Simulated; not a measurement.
The elements of this relaxed trial crystal are hidden behind letters.

```
lattice vectors (Å)
   2.5018   -4.6227    0.0000
   2.5018    4.6227    0.0000
   0.0000    0.0000    3.3073
fractional positions
X 0.0000 0.0000 0.0000
X 0.5000 0.5000 0.5000
Z 0.7022 0.2978 0.0000
Z 0.2978 0.7022 0.0000
```

Computed with an electronic-structure code, DFT PBE, scalar-relativistic, plane waves, PAW. The final run on the 4-atom cell used 420 eV, a Γ-centred 10×10×14 mesh, 0.10 eV smearing and no spin polarisation.

```
Space group                                 : Cmmm (No. 65)
Conventional cell                           : a = 5.004 Å, b = 9.245 Å, c = 3.307 Å
Volume per atom                             : 19.12 Å³
Density                                     : 5.33 g/cm³
Formation energy                            : −0.14 eV/atom
Gap on the 10×10×14 mesh of the 4-atom cell : 0 eV (a metal)
```

Energies are uncorrected and count from the elements' standard states at the same level.

Problem. X is a d-block element of period 4 and Z is a p-block element of period 4. Which elements are they?

Solution. X = Ti, Z = As, so the formula is TiAs. Density times volume gives a mean mass of 5.33 × 19.12/1.6605 = 61.4 u per atom, and this set has 61.4 u. Among the elements that the hints allow, noble gases aside, only these give it. Around Ti on its first site lie 2 As at 2.75 Å, 4 Ti at 3.00 Å, 4 As at 3.12 Å and 2 Ti at 3.31 Å; Ti on its second site is surrounded by 4 As at 2.50 Å and 4 Ti at 3.00 Å; As is surrounded by 2 Ti at 2.50 Å, 2 As at 2.65 Å, 1 Ti at 2.75 Å and 2 Ti at 3.12 Å.

A structure relaxed within its symmetry needn't be a true minimum.

Wall times with 4 atoms in the input, where recorded: PBE single point, 7.7 s; PBE cell relaxation (3 runs), 19 s to 3.4 min each. They ran on one thread of Arm Neoverse V1. Launch command: `dft run input.yaml --threads 1 --pin off --max-ram 2048MiB --backend cpu --events-out ev --progress --plain --runs-dir out`. Each time covers all that its run computed. The hosts were shared, and the program was a development build.
